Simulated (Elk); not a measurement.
# Turning relativity up and down in Ag (bcc type)

```xyz
1
Lattice="-1.6457 1.6457 1.6457 1.6457 -1.6457 1.6457 1.6457 1.6457 -1.6457" Properties=species:S:1:pos:R:3 pbc="T T T"
Ag    0.0000    0.0000    0.0000
```

The cell is a prototype at a set volume, not relaxed; it needn't be the stable phase.

Level of theory: DFT with PBE, scalar-relativistic, in Elk 11.2.3 (with local patches); a Γ-centred 16×16×16 k mesh, Fermi–Dirac smearing of 0.082 eV, R·Kmax = 7.5, lmax = 8, sphere radii Ag 2.56 bohr, no spin polarisation. all-electron APW+lo with Dirac cores.

Elk's basis wasn't converged run by run.

The speed of light is multiplied by the factor in the first column at a fixed cell: 100 is the non-relativistic limit, and factors under 1 make relativity stronger than in nature. Core levels are depths below the Fermi level (valence top where gapped); d and s states are counted within 12 eV under the Fermi level.

```
c/c0  N(EF), interpolated DOS (states/eV/atom)  Ag 3s (eV)  Ag 3p splitting (eV)  centre of filled d (eV)  filled s in the sphere (e)  sphere electrons − Z, Ag
0.75                                      0.30       714.1                 58.81                    -3.82                           ?                    -1.157
 0.8                                      0.30       704.3                 50.72                    -3.92                        0.44                    -1.153
0.85                                      0.30       696.4                 44.24                    -4.01                        0.43                    -1.150
   1                                      0.30       680.3                 30.95                    -4.20                        0.41                    -1.143
 100                                      0.30       642.2                  0.00                        ?                           ?                    -1.124
```

(1) Fill in "filled s in the sphere (e)" for the row "0.75".

(2) Fill in "centre of filled d (eV)" for the row "100".

(3) Fill in "filled s in the sphere (e)" for the row "100".

## Answers

(1) 0.45.

(2) -4.71.

(3) 0.37.

Time and hardware: 5 timed runs behind this took 15 to 17 s of wall time each (median 16 s), on one thread of Arm Neoverse V2. Launch command: `OMP_NUM_THREADS=1 elk`. The hosts were shared, so the times are rough.
